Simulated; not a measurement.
The guess for VCdC₆N₆ was made by a generator: cyanide-bridged rock-salt net of two metals, 0 guest cations a cell (Fm-3m, No. 225). Lengths were set from tabulated atomic sizes, so they are only a guess.

```
V Cd C N
1.0
     0.00000    5.17850    5.17850
     5.17850    0.00000    5.17850
     5.17850    5.17850    0.00000
V Cd C N
1 1 6 6
Direct
  0.50000 0.50000 0.50000
  0.00000 0.00000 0.00000
  0.80680 0.19320 0.19320
  0.19320 0.80680 0.19320
  0.19320 0.19320 0.80680
  0.19320 0.80680 0.80680
  0.80680 0.19320 0.80680
  0.80680 0.80680 0.19320
  0.69383 0.30617 0.30617
  0.30617 0.69383 0.30617
  0.30617 0.30617 0.69383
  0.30617 0.69383 0.69383
  0.69383 0.30617 0.69383
  0.69383 0.69383 0.30617
```

The calculation used DFT PBE, scalar-relativistic, plane waves, PAW. Cutoff 420 eV, Gaussian smearing, Γ-centred meshes. Cell and atoms relax first on a coarse mesh and then on a finer one. In between, the cell is made exact in the group found at 0.06 Å. In metals the finer mesh still leaves noise of several meV/atom or more. The steps can't lower the symmetry of their start. Collinear spin, starting moments V 2.0 μB.

A guess keeps its type if space group and coordination stay and the shape of the cell changes little (axis ratios within about 15 %, angles within 6°); the volume may change.

**Question.** Does this structure survive the relaxation?

**Answer.** It keeps its type. The symmetry stays Fm-3m (No. 225). The volume per atom grows by 25.7 %, from 19.8 to 24.9 Å³. The shortest distance goes from 1.17 Å (C–N) to 1.18 Å (C–N). Counting neighbours within 15 % of an atom's shortest distance, the start has C 1, Cd 6, N 1, V 6 and the end C 1, Cd 6, N 1, V 6.

Energies over the elements count from the elements' standard structures at the same level (N₂ as a molecule), with no fitted energy shifts.

**Question.** At what energy does it end?

**Answer.** +0.48 eV/atom. A positive value: parting into the elements would lower its energy.

The last run used collinear spin, a 6×6×6 mesh for its 14-atom cell and Gaussian smearing of 0.10 eV. The reference form of C is held partly by dispersion forces, which this level lacks. Another magnetic order may lie lower. Symmetry constrained the relaxation, so the result can be a saddle point.

Wall-clock times with 14 atoms in the input, where recorded: PBE single point, 35 s; PBE cell relaxation (2 runs), 1.9 to 4.1 min each. They ran on one thread of Arm Neoverse V2. Launch command: `dft run input.yaml --threads 1 --pin off --max-ram 2560MiB --backend cpu --events-out ev --progress --plain --runs-dir out`. The times give a sense of scale, and aren't a controlled comparison. The hosts were shared with other jobs. The program was a development build.
